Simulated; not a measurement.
# ThSi (rocksalt): how the settings move a single-point run

Aim: see which settings change the result for ThSi (rocksalt), by how much, and at what cost.

Method: reference: DFT PBEsol, scalar-relativistic, plane waves, PAW.

### Step 1. Starting point

The structure is cubic, space group Fm-3m (No. 225). The conventional cell has a = 5.967 Å, b = 5.967 Å, c = 5.967 Å, α = 90.00°, β = 90.00°, γ = 90.00°. Th (site symmetry m-3m) is surrounded by 6 Si at 2.98 Å. Si (site symmetry m-3m) has 6 Th at 2.98 Å as nearest neighbours.

As a file:

```cif
data_structure
_symmetry_space_group_name_H-M 'Fm-3m'
_symmetry_Int_Tables_number 225
_cell_length_a 5.9672
_cell_length_b 5.9672
_cell_length_c 5.9672
_cell_angle_alpha 90.000
_cell_angle_beta 90.000
_cell_angle_gamma 90.000
_cell_volume 212.48
loop_
_atom_site_label
_atom_site_type_symbol
_atom_site_symmetry_multiplicity
_atom_site_Wyckoff_symbol
_atom_site_fract_x
_atom_site_fract_y
_atom_site_fract_z
_atom_site_occupancy
Th1 Th 4 b 0.50000 0.00000 0.00000 1
Si1 Si 4 a 0.00000 0.00000 0.00000 1
```

### Step 2. Baseline

input.yaml

```yaml
crystal:
  lattice:
    - [0.0, 2.9836085314, 2.9836085314]
    - [2.9836085314, 0.0, 2.9836085314]
    - [2.9836085314, 2.9836085314, 0.0]
  atoms:
    - { symbol: Th, position: [0.5, 0.5, 0.5] }
    - { symbol: Si, position: [0.0, 0.0, 0.0] }
basis:
  ecutwfc: 420
  ecutrho_ratio: 4
kpoints:
  mp_grid: { grid: [10, 10, 10] }
hamiltonian:
  xc: pbesol
scf:
  occupations: { method: gaussian, width: 0.05 }
output:
  forces: true
  stress: true
  eigenvalues: true
```

Launch:

```sh
dft run input.yaml --threads 4 --pin off --max-ram 4096MiB --backend cpu --events-out ev --progress --plain --runs-dir out
```

From the output:

```text
[...]
Basis set: ecut = 420 eV, 1037 PW (Γ), exchange–correlation on 60×60×60 points (8 copies of the dense FFT grid, shifted against one another)
[...]
k-points: 47 of 1000
[...]
SCF iter   1: F=—  HF=-13678.807412 eV  |F-HF|=—  |Δ(HF+E_count)|=         —  Δρ=1.97e-3  dr2=2.95e-3  ethr=1.77e-3  ⟨swp⟩=5.0  Hψ=2977  notcnv=0
preconditioner: auto → none  [insulator: Δε(μ)=0.107 eV  Ē_g=10.700 eV  σ=0.050 eV  W_gap=0.87  n_scr=14 (ndim 8)  ℏωp=19.1 eV  f_vac=0.000  D(μ)=0.58/eV (n_scr^D=0)  ε∞_Penn≈4.2]
SCF iter   2: F=—  HF=-13678.806513 eV  |F-HF|=—  |Δ(HF+E_count)|=   8.98e-4  Δρ=7.78e-4  dr2=2.34e-4  ethr=1.84e-5  ⟨swp⟩=2.7  Hψ=1397  notcnv=0
[...]
SCF iter   5: F=-13678.806518 eV  HF=-13678.806518 eV  |F-HF|=2.75e-9  |Δ(HF+E_count)|=   7.74e-7  Δρ=4.88e-6  dr2=6.12e-9  ethr=1.36e-8  ⟨swp⟩=2.0  Hψ=702  notcnv=0
SCF iter   6: F=-13678.806518 eV  HF=-13678.806518 eV  |F-HF|=2.73e-11  |Δ(HF+E_count)|=   6.79e-9  Δρ=8.38e-7  dr2=9.91e-11  ethr=3.83e-11  ⟨swp⟩=2.3  Hψ=2021  notcnv=0
[...]
SCF converged after 6 iterations
Free energy (F): -13678.806518 eV
[...]
E sigma→0 (E₀):  -13678.806192 eV
[...]
Fermi energy:    11.247126 eV
[...]
  P = ⅓ Tr σ = 0.0001 GPa (0.001 kbar)
[...]
```

Wall time 1.3 s (4 threads of an Arm CPU, shared host); peak memory 0.43 GiB.

### Step 3. Variant: xc_grid 1

input.yaml: that of step 2 with these lines changed.

```diff
@@ -11,2 +11,3 @@
   ecutrho_ratio: 4
+  xc_grid: 1
 kpoints:
@@ -20,2 +21,5 @@
   stress: true
-  eigenvalues: true
+  write_density: true
+  write_potential: true
+  elf: true
+  volumetric_format: npy
```

Launch:

```sh
dft run input.yaml --threads 4 --pin off --max-ram 4096MiB --backend cpu --events-out ev --progress --plain --runs-dir out
```

Output, cut to the lines that bear on the results:

```text
Warning: RAYON_NUM_THREADS=4 ignored (pool sized by the plan → 4); use --threads N
[...]
Pseudopotentials: kind: paw
Pseudopotential: Th, paw, valence charge 12, recommended cutoff 420 eV (normal), Th.paw
Pseudopotential: Si, paw, valence charge 4, recommended cutoff 420 eV (normal), Si.paw
Functional definition: PBEsol
[...]
Crystal: 2 atoms, lattice volume = 53.120 Å³
Basis set: ecut = 420 eV, 1037 PW (Γ)
Bands: 12, of which v1, the nominal top of the filled ones, is band 8 counted from 1 (7 counted from 0)
Symmetry: 48 space group operations
Space group: Fm-3m (ITA 225), of the structure as read, at distance tolerance 3.8e-5 Å
k-points: 47 of 1000
[...]
SCF iter   1: F=—  HF=-13678.807425 eV  |F-HF|=—  |Δ(HF+E_count)|=         —  Δρ=1.97e-3  dr2=2.95e-3  ethr=1.77e-3  ⟨swp⟩=5.0  Hψ=2977  notcnv=0
[...]
SCF iter   6: F=-13678.806534 eV  HF=-13678.806534 eV  |F-HF|=2.55e-11  |Δ(HF+E_count)|=   7.02e-9  Δρ=8.37e-7  dr2=9.94e-11  ethr=3.83e-11  ⟨swp⟩=6.1  Hψ=3358  notcnv=0
[...]
SCF converged after 6 iterations
Free energy (F): -13678.806534 eV
[...]
E sigma→0 (E₀):  -13678.806208 eV
Entropy (-TS):   -0.000653 eV (-0.326 meV/atom)
Fermi energy:    11.247127 eV
[...]
--- Forces (eV/Å), atoms counted from 1 ---
  atom   1  Th     0.00000000    -0.00000000     0.00000000
  atom   2  Si    -0.00000000     0.00000000    -0.00000000
[...]
--- Stress (GPa, compression-positive) ---
        0.000322       0.000000       0.000000
       -0.000000       0.000322      -0.000000
       -0.000000       0.000000       0.000322
  P = ⅓ Tr σ = 0.0003 GPa (0.003 kbar)
--- Band table (eV; the first three rows and the last of 47) ---
  k-point 0: bands = ["-28.0067", "-5.6351", "-5.6351", "-5.6351", "3.0442", "11.3913", "11.3913", "11.3913", "11.9970", "11.9970", "11.9970", "12.9526"]
[...]
```

Run time: 1.7 s. Hardware: 4 threads of an Arm CPU, shared host; peak memory 0.43 GiB.

Changing the numerical grids leaves the energy as it was (0.0 meV/atom).

### Step 4. Changing settings: ecutwfc 500 eV

input.yaml: that of step 2 with these lines changed.

```diff
@@ -9,3 +9,3 @@
 basis:
-  ecutwfc: 420
+  ecutwfc: "500 eV"
   ecutrho_ratio: 4
@@ -20,2 +20 @@
   stress: true
-  eigenvalues: true
```

Launch:

```sh
dft run input.yaml --threads 4 --pin off --max-ram 4096MiB --backend cpu --events-out ev --progress --plain --runs-dir out
```

Output, cut to the lines that bear on the results:

```text
Warning: RAYON_NUM_THREADS=4 ignored (pool sized by the plan → 4); use --threads N
[...]
[... 4 set-up lines as earlier in the session ...]
[...]
Crystal: 2 atoms, lattice volume = 53.120 Å³
Basis set: ecut = 500 eV, 1363 PW (Γ), exchange–correlation on 64×64×64 points (8 copies of the dense FFT grid, shifted against one another)
Bands: 12, of which v1, the nominal top of the filled ones, is band 8 counted from 1 (7 counted from 0)
[... 2 set-up lines as earlier in the session ...]
k-points: 47 of 1000
[...]
SCF iter   1: F=—  HF=-13678.808412 eV  |F-HF|=—  |Δ(HF+E_count)|=         —  Δρ=1.96e-3  dr2=2.91e-3  ethr=1.77e-3  ⟨swp⟩=5.0  Hψ=3022  notcnv=0
[...]
SCF iter   6: F=-13678.807559 eV  HF=-13678.807559 eV  |F-HF|=1.64e-11  |Δ(HF+E_count)|=   6.80e-9  Δρ=7.25e-7  dr2=1.05e-10  ethr=3.76e-11  ⟨swp⟩=2.5  Hψ=2061  notcnv=0
[...]
SCF converged after 6 iterations
Free energy (F): -13678.807559 eV
[...]
E sigma→0 (E₀):  -13678.807233 eV
Entropy (-TS):   -0.000652 eV (-0.326 meV/atom)
Fermi energy:    11.246773 eV
[...]
--- Forces (eV/Å), atoms counted from 1 ---
  atom   1  Th     0.00000000    -0.00000000     0.00000000
  atom   2  Si    -0.00000000     0.00000000     0.00000000
[...]
--- Stress (GPa, compression-positive) ---
       -0.002443      -0.000000       0.000000
        0.000000      -0.002443       0.000000
        0.000000      -0.000000      -0.002443
  P = ⅓ Tr σ = -0.0024 GPa (-0.024 kbar)
```

It took 1.7 s on 4 threads of an Arm CPU, shared host; peak memory 0.45 GiB.

Changing the cutoff moves the energy by -0.5 meV/atom. More plane waves (500 against 420 eV) lower the energy, so the reference carries about that much basis error.

### Step 5. Changed: xc lda, hubbard.sites [{species: Th, l: f, u_eff: 8.0}], hubbard.double_counting fll, occupations.method fermi_dirac, occupations.width 0.3

input.yaml: that of step 2 with these lines changed.

```diff
@@ -14,5 +14,6 @@
 hamiltonian:
-  xc: pbesol
+  xc: lda
+  hubbard: { sites: [{ species: Th, l: f, u_eff: 8.0 }], double_counting: fll }
 scf:
-  occupations: { method: gaussian, width: 0.05 }
+  occupations: { method: fermi_dirac, width: 0.3 }
 output:
@@ -20,2 +21 @@
   stress: true
-  eigenvalues: true
```

Launch:

```sh
dft run input.yaml --threads 4 --pin off --max-ram 4096MiB --backend cpu --events-out ev --progress --plain --runs-dir out
```

Output, cut to the lines that bear on the results:

```text
Warning: RAYON_NUM_THREADS=4 ignored (pool sized by the plan → 4); use --threads N
Th: projections on atomic orbitals take those of the free atom [Xe 4f14 5d10] 5f0 6s2 6p6 6d2 7s2, of charge +0.00 (hamiltonian.pseudopotentials.projection_atoms); the dataset's partial waves leave at most 9.8e-5 of an orbital's norm unspanned inside its sphere
Si: projections on atomic orbitals take those of the free atom [Ne] 3s2 3p2, of charge +0.00 (hamiltonian.pseudopotentials.projection_atoms); the dataset's partial waves leave at most 6.1e-8 of an orbital's norm unspanned inside its sphere
band count auto-derived: 14 (N_el = 16.0; filled up to band 8; 12 by the electrons, moments and atoms)
[...]
[... 3 set-up lines as earlier in the session ...]
Functional definition: SPW92
[...]
[... 2 set-up lines as earlier in the session ...]
k-points: 47 of 1000
[...]
SCF iter   1: F=—  HF=-13481.790123 eV  |F-HF|=—  |Δ(HF+E_count)|=         —  Δρ=3.31e-2  dr2=1.11e0  ethr=3.10e-3  ⟨swp⟩=5.0  Hψ=3454  notcnv=0
[...]
SCF iter   7: F=-13481.410020 eV  HF=-13481.410020 eV  |F-HF|=1.20e-9  |Δ(HF+E_count)|=   3.11e-8  Δρ=2.37e-6  dr2=4.41e-9  ethr=6.25e-10  ⟨swp⟩=4.5  Hψ=1996  notcnv=0
[...]
SCF converged after 7 iterations
Free energy (F): -13481.410020 eV
[...]
E sigma→0 (E₀):  -13481.282759 eV
Entropy (-TS):   -0.254522 eV (-127.261 meV/atom)
Fermi energy:    11.621208 eV
[...]
--- Forces (eV/Å), atoms counted from 1 ---
  atom   1  Th     0.00000000     0.00000000     0.00000000
  atom   2  Si    -0.00000000     0.00000000    -0.00000000
[...]
--- Stress (GPa, compression-positive) ---
        1.083747       0.000000      -0.000000
        0.000000       1.083747      -0.000000
        0.000000       0.000000       1.083747
  P = ⅓ Tr σ = 1.0837 GPa (10.837 kbar)
Occupation matrices written to <dir>
```

It took 2.2 s on 4 threads of an Arm CPU, shared host; peak memory 0.45 GiB.

Total energies don't compare across a change of functional; the pressure goes from 0.0 to 1.1 GPa. The Hubbard U and smearing changed too. Cost: 7 SCF cycles against 6, 2.2 s against 1.3 s.

### Step 6. Variant: occupations.method fermi_dirac, occupations.width 0.01

input.yaml: that of step 2 with these lines changed.

```diff
@@ -16,3 +16,3 @@
 scf:
-  occupations: { method: gaussian, width: 0.05 }
+  occupations: { method: fermi_dirac, width: 0.01 }
 output:
@@ -20,2 +20,5 @@
   stress: true
-  eigenvalues: true
+  write_density: true
+  write_potential: true
+  elf: true
+  volumetric_format: npy
```

Launch:

```sh
dft run input.yaml --threads 4 --pin off --max-ram 4096MiB --backend cpu --events-out ev --progress --plain --runs-dir out
```

Output, cut to the lines that bear on the results:

```text
Warning: RAYON_NUM_THREADS=4 ignored (pool sized by the plan → 4); use --threads N
[...]
[... 4 set-up lines as earlier in the session ...]
[...]
Crystal: 2 atoms, lattice volume = 53.120 Å³
Basis set: ecut = 420 eV, 1037 PW (Γ), exchange–correlation on 60×60×60 points (8 copies of the dense FFT grid, shifted against one another)
Bands: 12, of which v1, the nominal top of the filled ones, is band 8 counted from 1 (7 counted from 0)
[... 2 set-up lines as earlier in the session ...]
k-points: 47 of 1000
[...]
SCF iter   1: F=—  HF=-13678.807257 eV  |F-HF|=—  |Δ(HF+E_count)|=         —  Δρ=1.95e-3  dr2=2.86e-3  ethr=1.77e-3  ⟨swp⟩=5.6  Hψ=3014  notcnv=0
[...]
SCF iter   6: F=-13678.806395 eV  HF=-13678.806395 eV  |F-HF|=2.73e-11  |Δ(HF+E_count)|=   6.65e-9  Δρ=8.83e-7  dr2=1.11e-10  ethr=4.00e-11  ⟨swp⟩=6.2  Hψ=3358  notcnv=0
[...]
SCF converged after 6 iterations
Free energy (F): -13678.806395 eV
[...]
E sigma→0 (E₀):  -13678.806377 eV
Entropy (-TS):   -0.000035 eV (-0.018 meV/atom)
Fermi energy:    11.248127 eV
[...]
--- Forces (eV/Å), atoms counted from 1 ---
  atom   1  Th     0.00000000     0.00000000     0.00000000
  atom   2  Si    -0.00000000     0.00000000    -0.00000000
[...]
--- Stress (GPa, compression-positive) ---
        0.006381      -0.000000      -0.000000
        0.000000       0.006381      -0.000000
       -0.000000      -0.000000       0.006381
  P = ⅓ Tr σ = 0.0064 GPa (0.064 kbar)
--- Band table (eV; the first three rows and the last of 47) ---
  k-point 0: bands = ["-28.0068", "-5.6351", "-5.6351", "-5.6351", "3.0445", "11.3916", "11.3916", "11.3916", "11.9969", "11.9969", "11.9969", "12.9525"]
[...]
```

Wall time 1.7 s (4 threads of an Arm CPU, shared host); peak memory 0.43 GiB.

Changing the smearing leaves the energy as it was (-0.1 meV/atom).

### Step 7. Variant: occupations.method tetrahedron, width left out

input.yaml: that of step 2 with these lines changed.

```diff
@@ -16,3 +16,3 @@
 scf:
-  occupations: { method: gaussian, width: 0.05 }
+  occupations: { method: tetrahedron }
 output:
@@ -20,2 +20 @@
   stress: true
-  eigenvalues: true
```

Launch:

```sh
dft run input.yaml --threads 4 --pin off --max-ram 4096MiB --backend cpu --events-out ev --progress --plain --runs-dir out
```

Output, cut to the lines that bear on the results:

```text
Warning: output.forces, output.stress, relax.cell or npt_langevin: where a Kohn–Sham band that disperses or a degenerate level is filled in part under the method tetrahedron, the forces or the stress that this run publishes need not agree with its energy (scf.occupations.method in the [...]
Warning: RAYON_NUM_THREADS=4 ignored (pool sized by the plan → 4); use --threads N
[...]
[... 4 set-up lines as earlier in the session ...]
[...]
Crystal: 2 atoms, lattice volume = 53.120 Å³
Basis set: ecut = 420 eV, 1037 PW (Γ), exchange–correlation on 60×60×60 points (8 copies of the dense FFT grid, shifted against one another)
Bands: 12, of which v1, the nominal top of the filled ones, is band 8 counted from 1 (7 counted from 0)
[... 2 set-up lines as earlier in the session ...]
k-points: 47 of 1000
[...]
SCF iter   5: F=-13678.805903 eV  HF=-13678.805903 eV  |F-HF|=7.38e-9  |Δ(HF+E_count)|=   1.44e-6  Δρ=1.19e-5  dr2=8.43e-8  ethr=6.25e-10  ⟨swp⟩=5.0  Hψ=2098  notcnv=0
[...]
SCF converged after 5 iterations
Stability not checked: this state was not tested for a lower state beside it, because cold or Methfessel-Paxton smearing, or corrected tetrahedra, fill the levels in a way that the test cannot read (fill_not_monotonic; see scf.lower_state_search)
Free energy (F): -13678.805903 eV
[...]
E sigma→0 (E₀):  -13678.805903 eV
Entropy (-TS):   -0.000251 eV (-0.125 meV/atom)
Fermi energy:    11.250871 eV
[...]
--- Forces (eV/Å), atoms counted from 1 ---
  atom   1  Th     0.00000000    -0.00000000     0.00000000
  atom   2  Si    -0.00000000     0.00000000     0.00000000
[...]
--- Stress (GPa, compression-positive) ---
        0.030065      -0.000000      -0.000000
        0.000000       0.030065       0.000000
       -0.000000      -0.000000       0.030065
  P = ⅓ Tr σ = 0.0301 GPa (0.301 kbar)
--- Band table (eV; the first three rows and the last of 47) ---
  k-point 0: bands = ["-28.0059", "-5.6345", "-5.6345", "-5.6345", "3.0448", "11.3921", "11.3921", "11.3921", "11.9970", "11.9970", "11.9970", "12.9531"]
[...]
```

It took 1.3 s on 4 threads of an Arm CPU, shared host; peak memory 0.42 GiB.

Changing the smearing hardly moves the energy: +0.1 meV/atom. Cost: 5 SCF cycles against 6.

### Step 8. Side by side

```csv
run,ending,energy change,pressure (GPa),gap (eV),force (eV/Å),cycles,time
reference,converged,0,0.0,0.00,0.00,6,1.3 s
1: xc_grid 1,converged,0.0 meV/atom,0.0,0.00,0.00,6,1.7 s
2: ecutwfc 500 eV,converged,-0.5 meV/atom,0.0,0.00,0.00,6,1.7 s
"3: xc lda, hubbard.sites [{species: Th, l: f, u_eff: 8.0}], hubbard.double_counting fll, occupations.method fermi_dirac, occupations.width 0.3",converged,not comparable,1.1,0.00,0.00,7,2.2 s
"4: occupations.method fermi_dirac, occupations.width 0.01",converged,-0.1 meV/atom (σ→0),0.0,0.00,0.00,6,1.7 s
"5: occupations.method tetrahedron, width left out",converged,+0.1 meV/atom (σ→0),0.0,0.00,0.00,5,1.3 s
```

Times don't compare one to one where runs were asked for different outputs or read a saved state (see the inputs); cycles may leave out searches for a lower state.

Residual by cycle in the longest SCF loop of each run; runs are numbered as in the table. The quantity is the density residual dr2, in eV.

```csv
cycle,reference,run 1,run 2,run 3,run 4,run 5
1,0.00295,0.00295,0.00291,1.11,0.00286,0.00279
2,2.3e-4,2.3e-4,2.3e-4,0.326,2.3e-4,9.8e-4
3,4.6e-5,4.6e-5,4.6e-5,0.00411,4.5e-5,1.6e-5
4,2.2e-6,2.2e-6,2.3e-6,7.4e-5,2.2e-6,1.2e-6
5,6.1e-9,6.1e-9,6.0e-9,2.1e-6,6.4e-9,8.4e-8
6,9.9e-11,9.9e-11,1.0e-10,1.0e-7,1.1e-10,-
7,-,-,-,4.4e-9,-,-
```

**Reading.** A changed U is a change of model: its shifts are not errors of convergence.
